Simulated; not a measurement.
Structure types of BP compared at 32 GPa

Structure types of BP are relaxed in primitive cells with their symmetry kept at 32 GPa, on PAW files; LAPW relaxes the small cells further and takes the PAW cell for the others (marked *). The enthalpy is E + pV at zero temperature, without zero-point motion. Only the types listed were tried, and differences under about 5 meV/atom are mesh noise. The real phase may be another.

All numbers are PBE results (scalar-relativistic) from the program, with Fermi–Dirac smearing of 0.08 eV, no spin polarisation. Methods: LAPW: all electrons, basis error target 0.5 meV/atom; PAW: frozen-core files, cutoff 420 eV.

k meshes: rocksalt 16×16×16, CsCl 15×15×15, zincblende 16×16×16, wurtzite 12×12×7, NiAs 12×12×7.

```json
{"start type": "rocksalt", "ends as": "rocksalt, Fm-3m", "a, b, c (Å)": "4.111, 4.111, 4.111", "V (Å³/atom)": "8.68", "H − H(lowest), LAPW (meV/atom)": "756.0"}
{"start type": "CsCl", "ends as": "CsCl, Pm-3m", "a, b, c (Å)": "2.566, 2.566, 2.566", "V (Å³/atom)": "8.44", "H − H(lowest), LAPW (meV/atom)": "?"}
{"start type": "zincblende", "ends as": "zincblende, F-43m", "a, b, c (Å)": "4.327, 4.327, 4.327", "V (Å³/atom)": "10.13", "H − H(lowest), LAPW (meV/atom)": "0.0"}
{"start type": "wurtzite*", "ends as": "wurtzite, P6_3mc", "a, b, c (Å)": "3.042, 3.042, 5.057", "V (Å³/atom)": "10.13", "H − H(lowest), LAPW (meV/atom)": "11.3"}
{"start type": "NiAs*", "ends as": "NiAs, P6_3/mmc", "a, b, c (Å)": "2.885, 2.885, 4.922", "V (Å³/atom)": "8.87", "H − H(lowest), LAPW (meV/atom)": "?"}
```

Problem. Give the missing entry: row "CsCl", column "H − H(lowest), LAPW (meV/atom)".

Solution. 1499.2.

Problem. Give the missing entry: row "NiAs*", column "H − H(lowest), LAPW (meV/atom)".

Solution. 925.1.

Problem. Split the lead of zincblende over wurtzite into energy and pV.

Solution. For wurtzite less zincblende: ΔE = +10.1 meV/atom, and p·ΔV = 32 GPa × +0.0059 Å³ × 6.242 meV/(GPa·Å³) = +1.2 meV/atom, together 11.3 meV/atom. zincblende wins on both counts.

Timing: 10 timed runs behind this (inputs of 2 to 4 atoms) needed 3.5 to 25 s of wall time each (median 14 s), on one thread of Intel Xeon 6975P-C (Granite Rapids). Launch command: `dft run input.yaml --threads 1 --pin off --max-ram 3584MiB --backend cpu --events-out ev --progress --plain --runs-dir out`. The hosts were shared, and the program was a development build.
